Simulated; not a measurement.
Method: PBE, scalar-relativistic; no spin polarisation; PAW, 420 eV, 10×10×10 k-mesh, Gaussian smearing of 0.05 eV. The datasets are the program's generated set soft_2.

A crystal of composition XP, relaxed at this level of theory, gives this pattern between 10° and 80°.

Cu Kα1 powder pattern (kinematic, no thermal factors).
| 2θ (°) | relative intensity |
| --- | --- |
| 23.92 | 100 |
| 27.69 | 38 |
| 39.56 | 53 |
| 46.76 | 53 |
| 48.97 | 11 |
| 57.19 | 9 |
| 62.87 | 22 |
| 64.70 | 16 |
| 71.77 | 19 |
| 76.88 | 17 |

Which lattice and cell does the pattern come from?

Cubic, space group F-43m (No. 216), a = 6.438 Å, b = 6.438 Å, c = 6.438 Å, α = 90.00°, β = 90.00°, γ = 90.00°. The line positions fix the lattice at most, not the space group, and lines under 1 % of the strongest aren't listed; this is the group of the computed cell.

A compound XP has these computed properties.

| Item | Value |
| --- | --- |
| Band gap | zero (metallic) |
| Density of states at the Fermi level | 0.98 states/(eV·atom) |
| Bader charges | X 1.68; P -1.68 e |
| f electrons (orthogonalised atomic orbitals) | X 0.46 |
| Formation energy from the elements (0 K, uncorrected) | -0.75 eV/atom |
| Bulk modulus (Birch–Murnaghan) | 68 GPa |
| Pressure derivative B0′ | 4.0 |

Sites: X on 4a, P on 4d.

Which element is X?
A. Ra
B. Pa
C. Ac
D. Th

D. X is Th, so the compound is ThP.

The start was a prototype's sites filled with these elements. The Crystallography Open Database lists the compound in space group Fm-3m (rock salt), so this is a trial structure.

Scalar-relativistic only: spin–orbit splittings of the heavy atoms' levels are missing. The cell is a metal with an odd number of electrons, and spin polarisation wasn't tried.

Timing: 8 of the runs behind this (PBE single point; inputs of 2 atoms) took 2.4 to 20 s of wall time each (median 2.9 s), on 2 threads of Arm Neoverse V1. Launch command: `dft run input.yaml --threads 2 --pin off --max-ram 3072MiB --backend cpu --events-out ev --progress --plain --runs-dir out`. The hosts were shared, so the times are rough. The program was a development build.
